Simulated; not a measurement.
# Al: a trial structure relaxed, part 2 of 2

Aim: relax a trial structure of Al and see where it ends.

DFT PBE, scalar-relativistic, plane waves, PAW. The steps go on from the part before.

### Step 4. Relaxation on the finer mesh

The end of the coarse run is made exact in the group found at a tolerance of 0.06 Å and reduced to its primitive cell.

The input, input.yaml:

```yaml
crystal:
  lattice:
    - [0.0, 3.8109471871, 3.8109471871]
    - [3.8109471871, 0.0, 3.8109471871]
    - [3.8109471871, 3.8109471871, 0.0]
  atoms:
    - { symbol: Al, position: [0.125, 0.125, 0.625] }
    - { symbol: Al, position: [0.125, 0.125, 0.125] }
    - { symbol: Al, position: [0.625, 0.125, 0.125] }
    - { symbol: Al, position: [0.125, 0.625, 0.125] }
basis:
  ecutwfc: 420
kpoints:
  mp_grid: { grid: [10, 10, 10] }
hamiltonian:
  xc: pbe
scf:
  occupations: { method: gaussian, width: 0.1 }
output:
  forces: true
  stress: true
  eigenvalues: true
relax:
  adjacent_minimum: "off"
  f_tol: 0.01
  max_steps: 80
  cell: { stress_tol: 0.05 }
```

On the command line:

```console
dft run input.yaml --threads 1 --pin off --max-ram 2560MiB --backend cpu --events-out ev --progress --plain --runs-dir out
```

Log, cut to the lines that bear on the results:

```text
Warning: RAYON_NUM_THREADS=1 ignored (pool sized by the plan → 1); use --threads N
[...]
Pseudopotentials: kind: paw
Pseudopotential: Al, paw, valence charge 3, recommended cutoff 420 eV (normal), Al.paw
Functional definition: PBE
[...]
Crystal: 4 atoms, lattice volume = 110.695 Å³
Basis set: ecut = 420 eV, 2109 PW (Γ), exchange–correlation on 80×80×80 points (8 copies of the dense FFT grid, shifted against one another)
Bands: 10, of which v1, the nominal top of the filled ones, is band 6 counted from 1 (5 counted from 0)
Symmetry: 48 space group operations
Space group: Fd-3m (ITA 227), of the structure as read, at distance tolerance 4.8e-5 Å
k-points: 47 of 1000
[...]
SCF iter   1: F=—  HF=-2147.539790 eV  |F-HF|=—  |Δ(HF+E_count)|=         —  Δρ=9.66e-4  dr2=1.32e-3  ethr=1.77e-3  ⟨swp⟩=6.1  Hψ=3586  notcnv=0
[...]
       -0.000000       0.008149      -0.000000
       -0.000000      -0.000000       0.008149
  P = ⅓ Tr σ = 0.0081 GPa (0.081 kbar)
--- Band table (eV; the first three rows and the last of 47) ---
  k-point 0: bands = ["-5.8688", "-0.8741", "1.6588", "1.6588", "1.6588", "1.9870", "1.9870", "1.9870", "4.3565", "4.3565"]
[...]
--- Relaxed structure (2 steps of the walk, 2 accepted, 1 SCFs on fresh bases) ---
  F+E_penalty+E_count = -2147.54101358 eV   max|allowed force component| = 8.382e-31 eV/Å   (the final SCF, on the basis selected at the relaxed cell)
  cell:  # Å, volume = 110.8907 Å³
    - [-3.5478518158735894e-35, 3.8131896713020996, 3.8131896713020996]
    - [3.8131896713020996, 9.190578266365385e-35, 3.8131896713020996]
    - [3.8131896713020996, 3.8131896713020996, 1.0190744065791179e-34]
  atoms:
    - { symbol: Al, position: [0.12500000000000003, 0.12500000000000003, 0.625] }
    - { symbol: Al, position: [0.12500000000000003, 0.12500000000000003, 0.12500000000000003] }
    - { symbol: Al, position: [0.625, 0.12500000000000003, 0.125] }
    - { symbol: Al, position: [0.12500000000000003, 0.625, 0.125] }
```

Wall time 11 s (1 thread of Arm Neoverse V1, shared host); peak memory 0.37 GiB.

The steps of the relaxation:

```
step  energy from step 1 (eV/cell)  largest force component (eV/Å)  pressure (GPa)  volume (Å³)
   1                        0.0000                          0.0000            0.08       110.70
   2                        0.0000                          0.0000            0.01       110.89
   3                        0.0000                          0.0000            0.01       110.89
```

Step 1 is the start. Step 3 repeats the geometry before it on a plane-wave basis chosen anew for that cell, so its energy need not be comparable with the rows above.

Lengths and angles in the start's conventional setting:

|  | before | after | change |
| --- | --- | --- | --- |
| a (Å) | 7.622 | 7.626 | +0.1 % |
| b (Å) | 7.622 | 7.626 | +0.1 % |
| c (Å) | 7.622 | 7.626 | +0.1 % |
| volume (Å³/atom) | 27.67 | 27.72 | +0.2 % |
| shortest distance (Å) | 2.695 | 2.696 | +0.1 % |
| space group (0.01 Å) | Fd-3m | Fd-3m | same |

The run keeps the 48 symmetry operations of the start, so it could not have lowered the symmetry.

### Step 5. The same system, input altered

The input, input.yaml:

```yaml
crystal:
  lattice:
    - [0.0, 3.8131896713, 3.8131896713]
    - [3.8131896713, 0.0, 3.8131896713]
    - [3.8131896713, 3.8131896713, 0.0]
  atoms:
    - { symbol: Al, position: [0.125, 0.125, 0.625] }
    - { symbol: Al, position: [0.125, 0.125, 0.125] }
    - { symbol: Al, position: [0.625, 0.125, 0.125] }
    - { symbol: Al, position: [0.125, 0.625, 0.125] }
basis:
  ecutwfc: 420
kpoints:
  mp_grid: { grid: [10, 10, 10] }
hamiltonian:
  xc: pbe
  hubbard: { sites: [{ species: Al, l: f, u_eff: 30.0 }] }
scf:
  occupations: { method: gaussian, width: 0.1 }
  max_iter: 75
output:
  forces: true
  eigenvalues: true
  stress: true
```

On the command line:

```console
dft run input.yaml --threads 1 --pin off --max-ram 2560MiB --backend cpu --events-out ev --progress --plain --runs-dir out
```

Log:

```text
Error: inconsistent input (hamiltonian.hubbard.sites[].l, hamiltonian.hubbard.sites[].shell): the file of Al doesn't list 4f, and it can't be added: PBE doesn't bind the shell 4f of the free atom, whose level lies at +1.02 eV. Type an atom or ion with it (hamiltonian.pseudopotentials.projection_atoms), take another file or name another shell
```

Wall time 0.07 s (1 thread of Arm Neoverse V1, shared host); peak memory 0.065 GiB.

### Step 6. Reading the log

Nothing was computed: the input was turned down at the start. It says: «inconsistent input (hamiltonian.hubbard.sites[].l, hamiltonian.hubbard.sites[].shell): the file of Al doesn't list 4f, and it can't be added: PBE doesn't bind the shell 4f of the free atom, whose level lies at +1.02 eV ...»

The suspect setting: hamiltonian.hubbard.sites is [{species: Al, l: f, u_eff: 30.0}]. The Hubbard term names a species or shell that the system's potentials don't have.

What to do: delete hamiltonian.hubbard.sites.

### Step 7. Results

The summary covers parts 1 to 2. Changes of volume or cell count from the first structure of part 1.

| quantity | value |
| --- | --- |
| symmetry at the end (tolerance 0.05 Å) | space group Fd-3m (No. 227) |
| conventional cell | a = 7.626 Å, b = 7.626 Å, c = 7.626 Å, α = 90.00°, β = 90.00°, γ = 90.00° |
| volume | 27.72 Å³/atom |
| energy over the standard state | +0.62 eV/atom |
| gap on the mesh | none (metal) |

**Reading.** The symmetry goes from space group Imma (No. 74) to space group Fd-3m (No. 227), and the volume per atom grows by 50.4 % from the first guess. It lies above the element's standard state, so it is metastable at best. No finished test with a distortion of lower symmetry is shown, so the end may be a saddle point.
